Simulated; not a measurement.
**BaBr2 (MoSi2-type structure)**

Computed with an electronic-structure code (plane waves, PAW, 420 eV cutoff): PBE, scalar-relativistic, no spin polarisation, 12×12×12 k-mesh, Gaussian smearing of 0.05 eV. The datasets are the program's generated set soft_2.

```
CELL_PARAMETERS angstrom
-2.13777 2.13777 5.45588
2.13777 -2.13777 5.45588
2.13777 2.13777 -5.45588
ATOMIC_POSITIONS crystal
Ba 0.00000 0.00000 0.00000
Br 0.34672 0.34672 0.00000
Br 0.65328 0.65328 0.00000
```

This is a trial structure; measured cells of the compound in the Crystallography Open Database are in space group Pnma.

The run above is the reference. The same cell was run again with other input settings; several of them aren't fit for production, so the rows show the settings' effect and aren't properties of the material.

```tsv
keys changed	outcome	ΔE (meV/atom)	P (GPa)	gap on the mesh (eV)	cell moment (μB)	largest force component (eV/Å)	SCF iterations	rough core-seconds	new warnings
none (reference)	converged	0.0	0.0	2.45	–	0.002	–	–	–
kpoints.mp_grid.shift: [0.5, 0.5, 0.5]; basis.ecutwfc: 420 → "200 eV"	converged	752.1	-0.1	2.49	–	0.032	6	5	cutoff below recommended
accuracy: "medium"	converged	0.0	0.0	2.45	–	0.002	6	15	–
scf.convergence.dr2_threshold: 1e-06; kpoints.mp_grid.grid: [12, 12, 12] → [15, 15, 15]	converged	0.0	0.0	2.45	–	0.002	6	40	force scf threshold loose; stress scf threshold loose
```

These changes also left energy (to 0.1 meV/atom), pressure, gap, moment and forces as in the reference: scf.occupations.width: 0.05 → null; scf.occupations.method: "gaussian" → "tetrahedron" | scf.occupations.method: "gaussian" → "fermi_dirac"; scf.occupations.width: 0.05 → 0.025 | scf.lower_state_search: "light"; scf.algorithm: "density_mixing".

ΔE is the energy with the smearing extrapolated to zero. It is left out where the change alters the Hamiltonian or the spin treatment. The varied runs start from atomic densities (corrected by the program's trained start where that serves), with the default search for lower states unless a row changes it.

(1) What happens with these changes: hamiltonian.xc: "pbe" → "revpbe"; scf.mixing.preconditioner: "kerker"?

(2) What happens with these changes: basis.ecutwfc: 420 → "25.7 Ry"; basis.xc_grid: 3?

Answers:

(1) outcome converged, P (GPa) 1.3, gap on the mesh (eV) 2.56, largest force component (eV/Å) 0.005, SCF iterations 7, rough core-seconds 22.

(2) outcome converged, ΔE (meV/atom) 1.0, P (GPa) 0.0, gap on the mesh (eV) 2.45, largest force component (eV/Å) 0.002, SCF iterations 6, rough core-seconds 12, new warnings cutoff below recommended.

1 further run (cut off, refused for memory, with changed atoms or starts, or in doubt) is left out.

At this volume the pressure is -0.01 GPa.

Of the reference: Kohn–Sham gaps of semilocal functionals lie under measured ones, often by a third or more. No spin–orbit coupling, a notable omission for heavy elements.

Hardware used for the timed runs behind this: 2 threads of Arm Neoverse V2. The hosts were shared, and the program was a development build.
